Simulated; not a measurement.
Molecular dynamics on a 1×1×1 supercell (4 atoms) of AgRhO2 (3R delafossite), relaxed with r2SCAN. Forces come from PBE in a PAW code: constant energy and volume (NVE), velocities drawn at 2200 K, steps of 2 fs. Computed, non-magnetic; the trajectory is short and the cell small, so nothing here is a converged average. The structure comes from a prototype and may be hypothetical.

```yaml
crystal:
  lattice:
    - [1.5372360577, 0.8875236517, 6.2287421687]
    - [-1.5372360577, 0.8875236517, 6.2287421687]
    - [0.0, -1.7750473035, 6.2287421687]
  atoms:
    - { symbol: Ag, position: [0.0, 0.0, 0.0] }
    - { symbol: Rh, position: [0.5, 0.5, 0.5] }
    - { symbol: O, position: [0.112579409, 0.112579409, 0.112579409] }
    - { symbol: O, position: [0.887420591, 0.887420591, 0.887420591] }
kpoints:
  mp_grid: { grid: [6, 6, 6] }
hamiltonian:
  xc: pbe
scf:
  occupations: { method: fermi_dirac, width: 0.19 }
md:
  ensemble: nve
  temperature: 2200
  timestep: 2.0
  n_steps: 30
  initial_velocities: maxwell_boltzmann
  seed: 9606
```

Run as `dft run input.yaml --threads 4 --pin off --max-ram 3686MiB --backend cpu --events-out ev --progress --plain --runs-dir out`. It took 2.3 min on 4 threads of Arm Neoverse N1, on a shared host; peak host memory 0.5 GiB.

Q: How do temperature and energy develop?

A: The temperature starts at 2200 K, is lowest at step 10 (107 K, 20 fs) and ends at 622 K. The atoms start on their lattice sites with kinetic energy alone, so much of it first passes into potential energy. The conserved energy stays within 1.73 meV an atom. 
```
step  t (fs)  T (K)  free energy F from step 0 (meV/atom)  kinetic energy (meV/atom)  largest force (eV/Å)
   0       0   2200                                   0.0                      213.3                  0.04
   1       2   2126                                   7.4                      206.1                  0.67
   2       4   1926                                  27.0                      186.7                  1.22
   3       6   1638                                  55.2                      158.8                  1.67
   4       8   1305                                  87.7                      126.5                  2.01
   5      10    968                                 120.7                       93.8                  2.26
   6      12    661                                 150.6                       64.1                  2.43
   7      14    411                                 175.0                       39.8                  2.54
   8      16    232                                 192.3                       22.5                  2.59
   9      18    131                                 202.1                       12.7                  2.61
  10      20    107                                 204.4                       10.3                  2.61
  11      22    154                                 199.8                       15.0                  2.58
  12      24    267                                 188.8                       25.9                  2.52
  13      26    436                                 172.4                       42.2                  2.41
  14      28    652                                 151.3                       63.2                  2.25
  15      30    905                                 126.7                       87.7                  2.12
  16      32   1177                                 100.2                      114.1                  2.08
  17      34   1445                                  74.0                      140.1                  1.98
  18      36   1684                                  50.7                      163.2                  1.79
  19      38   1860                                  33.3                      180.3                  1.50
  20      40   1947                                  24.8                      188.8                  1.28
  21      42   1924                                  26.9                      186.6                  1.58
  22      44   1787                                  40.3                      173.3                  2.13
  23      46   1548                                  63.6                      150.1                  2.63
  24      48   1239                                  93.8                      120.2                  3.01
  25      50    908                                 126.3                       88.0                  3.24
  26      52    612                                 155.4                       59.3                  3.46
  27      54    408                                 175.4                       39.5                  3.97
  28      56    339                                 182.2                       32.8                  4.21
  29      58    418                                 174.4                       40.5                  4.13
  30      60    622                                 154.3                       60.3                  3.74
```

Positions (Å) and forces (eV/Å) at step 30:
```
Ag  -0.047  -0.003  -0.009     0.117   0.067   0.096
Rh   0.037  -0.008   9.357    -0.681   1.222  -0.822
O    0.229   0.062   2.145    -2.410  -0.462  -1.386
O   -0.151   0.005  16.513     2.974  -0.827   2.112
```
